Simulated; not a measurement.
## HfSiO₄, before and after

The guess for HfSiO₄ was proposed by analogy with related compounds (Cmcm, No. 63). Its size is a guess.

start.cif

```cif
data_structure
_symmetry_space_group_name_H-M 'P 1'
_symmetry_Int_Tables_number 1
_cell_length_a 4.8954
_cell_length_b 4.8954
_cell_length_c 6.8000
_cell_angle_alpha 90.000
_cell_angle_beta 90.000
_cell_angle_gamma 111.646
_cell_volume 151.47
loop_
_atom_site_label
_atom_site_type_symbol
_atom_site_fract_x
_atom_site_fract_y
_atom_site_fract_z
_atom_site_occupancy
Hf1 Hf 0.00000 0.00000 0.50000 1
Hf2 Hf 0.00000 0.00000 0.00000 1
Si1 Si 0.64800 0.35200 0.75000 1
Si2 Si 0.35200 0.64800 0.25000 1
O1 O 0.29100 0.21900 0.75000 1
O2 O 0.78100 0.70900 0.75000 1
O3 O 0.75700 0.24300 0.95200 1
O4 O 0.75700 0.24300 0.54800 1
O5 O 0.21900 0.29100 0.25000 1
O6 O 0.70900 0.78100 0.25000 1
O7 O 0.24300 0.75700 0.04800 1
O8 O 0.24300 0.75700 0.45200 1
```

Theory: DFT PBE, scalar-relativistic, plane waves, PAW. Cutoff 420 eV, Gaussian smearing, Γ-centred meshes. Cell and atoms relax first on a coarse mesh, the cell is then made exact in the group found at 0.06 to 0.08 Å, and last on a converged mesh; the steps can't lower the symmetry of their start. No spin polarisation.

end.cif

```cif
data_structure
_symmetry_space_group_name_H-M 'P 1'
_symmetry_Int_Tables_number 1
_cell_length_a 4.9361
_cell_length_b 4.9361
_cell_length_c 6.7229
_cell_angle_alpha 90.000
_cell_angle_beta 90.000
_cell_angle_gamma 112.621
_cell_volume 151.20
loop_
_atom_site_label
_atom_site_type_symbol
_atom_site_fract_x
_atom_site_fract_y
_atom_site_fract_z
_atom_site_occupancy
Hf1 Hf 0.00000 0.00000 0.50000 1
Hf2 Hf 0.00000 0.00000 0.00000 1
Si1 Si 0.64897 0.35103 0.75000 1
Si2 Si 0.35103 0.64897 0.25000 1
O1 O 0.27992 0.21675 0.75000 1
O2 O 0.78325 0.72008 0.75000 1
O3 O 0.75840 0.24160 0.94884 1
O4 O 0.75840 0.24160 0.55116 1
O5 O 0.21675 0.27992 0.25000 1
O6 O 0.72008 0.78325 0.25000 1
O7 O 0.24160 0.75840 0.05116 1
O8 O 0.24160 0.75840 0.44884 1
```

The symmetry stays Cmcm (No. 63). The volume per atom stays near 12.6 Å³. The shortest distance goes from 1.62 Å (Si–O) to 1.61 Å (Si–O).

```json
{
  "Volume per atom": "12.60 Å³",
  "Density": "5.94 g/cm³",
  "Formation energy": "−3.007 eV/atom",
  "Gap on the 6×6×4 mesh of the 12-atom cell": "3.19 eV"
}
```

Energies over the elements count from the elements' standard structures at the same level (O₂ as a molecule), with no fitted energy shifts.

The last run used Gaussian smearing of 0.02 eV. These runs have no spin–orbit coupling, which can matter for Hf. Kohn–Sham gaps at this level usually fall short of measured ones. A structure relaxed within its symmetry needn't be a true minimum. Another cell of the same search, in I4_1/amd, lies 132 meV/atom lower, so this cell isn't the stable form at this level.

Timing: 3 of the runs behind this (PBE cell relaxation; inputs of 12 atoms) took 38 s to 2 min of wall time each, on one thread of Intel Xeon Platinum 8488C (Sapphire Rapids). Launch command: `dft run input.yaml --threads 1 --pin off --max-ram 2560MiB --backend cpu --events-out ev --progress --plain --runs-dir out`. The hosts were shared, and the program was a development build.
